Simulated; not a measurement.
H started on an O site in spinel ZnGa2O4, 56 atoms, charge +1 (first site at 0.489, 0.489, 0.261 in fractions of the cell)

All numbers come from an electronic-structure code (PAW, plane waves, no spin–orbit coupling) at the single k point (¼, ¼, ¼) without its symmetry partners. The atoms were relaxed with PBEsol in a fixed cell; other functionals are single points on those atoms unless said otherwise. The valence top and gap of the host come from its small cell on a dense mesh, with the band extrema sought between the mesh points, lined up by the mean potential, PBEsol gap 2.50 eV, HSE06 gap 4.36 eV. The charge correction uses an assumed dielectric constant of 10.4.

Relaxed structure:

```
Zn Ga O H
1.0
     8.34002    0.00000    0.00000
     0.00000    8.34002    0.00000
     0.00000    0.00000    8.34002
Zn Ga O H
8 16 31 1
Direct
  0.87094 0.37377 0.37644
  0.37338 0.87136 0.37646
  0.37323 0.37370 0.87895
  0.12550 0.12595 0.12280
  0.87554 0.87602 0.87403
  0.62334 0.62382 0.12667
  0.62723 0.12587 0.62495
  0.12537 0.62779 0.62486
  0.50091 0.99883 0.99881
  0.75006 0.25048 0.99991
  0.75122 0.99872 0.24904
  0.99837 0.50143 0.99874
  0.25006 0.75051 0.99988
  0.00033 0.00078 0.49951
  0.49943 0.49990 0.51441
  0.24983 0.25025 0.50004
  0.23596 0.49999 0.25047
  0.49947 0.23654 0.25042
  0.75002 0.75045 0.49971
  0.25031 0.00084 0.74952
  0.75129 0.50148 0.75159
  0.99826 0.75176 0.24893
  0.00041 0.25079 0.74953
  0.50101 0.75171 0.75161
  0.51074 0.00624 0.23917
  0.73491 0.23944 0.23926
  0.51089 0.23928 0.01487
  0.73864 0.01212 0.01125
  0.00571 0.51128 0.23913
  0.23896 0.73543 0.23925
  0.01168 0.73916 0.01119
  0.23883 0.51141 0.01490
  0.01215 0.01263 0.73779
  0.24012 0.24054 0.73709
  0.01284 0.24058 0.50975
  0.24015 0.01325 0.50975
  0.26689 0.26741 0.25926
  0.49095 0.26731 0.48320
  0.26678 0.49146 0.48327
  0.51085 0.51128 0.74451
  0.73861 0.73909 0.73823
  0.51078 0.73530 0.51100
  0.73489 0.51124 0.51097
  0.76023 0.76077 0.26094
  0.98962 0.99013 0.26042
  0.98872 0.76176 0.48746
  0.76123 0.98920 0.48753
  0.76141 0.26303 0.76118
  0.98959 0.48988 0.76029
  0.98873 0.26294 0.98866
  0.76021 0.48951 0.98984
  0.26259 0.76186 0.76117
  0.48938 0.99004 0.76035
  0.48904 0.76070 0.98986
  0.26247 0.98919 0.98867
  0.50108 0.50144 0.24735
```

Chemical potentials μ are those of reference phases of the elements at zero temperature by the same functional (the usual solids, diamond for C, grey Sn, and the molecules H2, N2, O2, F2, Cl2, Br2 and S8).

```tsv
functional	E(defect) − E(host) − Σ nμ + q·E_VBM (eV)	monopole (eV)	alignment (eV)	formation energy at E_F = VBM (eV)	moment (μB)	wall time, shared host
PBEsol	1.73	0.24	0.00	1.97	0 (no spin)	41 s on NVIDIA H100 (relaxation)
HSE06	0.70	0.24	0.00	0.94	0 (no spin)	57 s on NVIDIA H100
```

(1) How does the monopole term follow by hand for this cubic cell?

HSE06 one-electron levels near the gap (the ten most localised at most), from the host's valence top, not corrected for the charge's images:

| level (eV) | spin | filling | atoms sharing it | element of the atom with most weight |
| --- | --- | --- | --- | --- |
| -0.28 | both | 2.00 | 30.3 | spread |
| -0.27 | both | 2.00 | 24.2 | spread |
| -0.23 | both | 2.00 | 27.3 | spread |
| -0.19 | both | 2.00 | 28.8 | spread |
| -0.18 | both | 2.00 | 21.8 | spread |
| -0.18 | both | 2.00 | 31.6 | spread |

All elements are taken at their own reference at once; growth conditions shift these energies, within the limits that competing phases set.

One k point and a cell of this size can leave errors of several tenths of an eV in such numbers.

## Answers

(1) q²·α·e²/(4πε₀)/(2εL) with the Madelung constant α = 2.837 and e²/4πε₀ = 14.40 eV·Å: 1 × 2.837 × 14.40 / (2 × 10.4 × 8.340) = 0.24 eV.
